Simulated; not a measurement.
Method: DFT PBE, scalar-relativistic, plane waves, PAW. Settings: cutoff 420 eV, Γ-centred meshes spaced at most about 0.3 Å⁻¹, and about 0.25 Å⁻¹ or finer for metals (2π included), Gaussian smearing. No spin polarisation.

All energies are static (0 K, no zero-point motion).

Compare these two cells of Ge3Pt, each relaxed at this level.

A.

```cif
data_structure
_symmetry_space_group_name_H-M 'P6_3/mmc'
_symmetry_Int_Tables_number 194
_cell_length_a 4.6480
_cell_length_b 4.6480
_cell_length_c 8.0401
_cell_angle_alpha 90.000
_cell_angle_beta 90.000
_cell_angle_gamma 120.000
_cell_volume 150.43
loop_
_atom_site_label
_atom_site_type_symbol
_atom_site_symmetry_multiplicity
_atom_site_Wyckoff_symbol
_atom_site_fract_x
_atom_site_fract_y
_atom_site_fract_z
_atom_site_occupancy
Ge1 Ge 2 b 0.00000 0.00000 0.25000 1
Ge2 Ge 4 f 0.33333 0.66667 0.57792 1
Pt1 Pt 2 c 0.33333 0.66667 0.25000 1
```

B.

```cif
data_structure
_symmetry_space_group_name_H-M 'Im-3m'
_symmetry_Int_Tables_number 229
_cell_length_a 5.2852
_cell_length_b 5.2852
_cell_length_c 5.2852
_cell_angle_alpha 90.000
_cell_angle_beta 90.000
_cell_angle_gamma 90.000
_cell_volume 147.63
loop_
_atom_site_label
_atom_site_type_symbol
_atom_site_symmetry_multiplicity
_atom_site_Wyckoff_symbol
_atom_site_fract_x
_atom_site_fract_y
_atom_site_fract_z
_atom_site_occupancy
Ge1 Ge 6 b 0.00000 0.50000 0.00000 1
Pt1 Pt 2 a 0.00000 0.00000 0.00000 1
```

**Question.** Which would you expect to be lower, and how large is the difference?

**Answer.** B is lower, by 27 meV/atom. A has the Na3As type, space group P6_3/mmc (No. 194), 18.8 Å³/atom and no gap on its mesh; B has space group Im-3m (No. 229), 18.5 Å³/atom and no gap. Counting Ge atoms around Pt (those within 1.25 times the shortest such distance or 1.15 times the sum of covalent radii, 1.27 where that leaves under three; a plus sign parts nearer from farther groups), A has Pt 5+6 and B has Pt 6. In A, Ge on a site of symmetry -6m2 is surrounded by 3 Pt at 2.68 Å and 6 Ge at 3.02 Å; Ge on a site of symmetry 3m has 1 Pt at 2.64 Å, 1 Ge at 2.77 Å, 6 Ge at 2.96–3.02 Å and 3 Pt at 3.02 Å; around Pt lie 5 Ge at 2.64–2.68 Å and 6 Ge at 3.02 Å. In B, Ge has 2 Pt at 2.64 Å and 4 Ge at 2.64 Å; around Pt lie 6 Ge at 2.64 Å. Both come from invented guesses. The lowest form computed isn't among them: it has space group R-3m (No. 166), 18.1 Å³/atom and lies 57 meV/atom below the best shown.

The k mesh leaves some 4 meV/atom of noise in the energy of each metallic cell. Spin–orbit coupling, which can matter for Pt, is left out. Cells relaxed within their symmetry can be saddle points. Some types were kept out of the candidates beforehand, so the set may lack a known form.
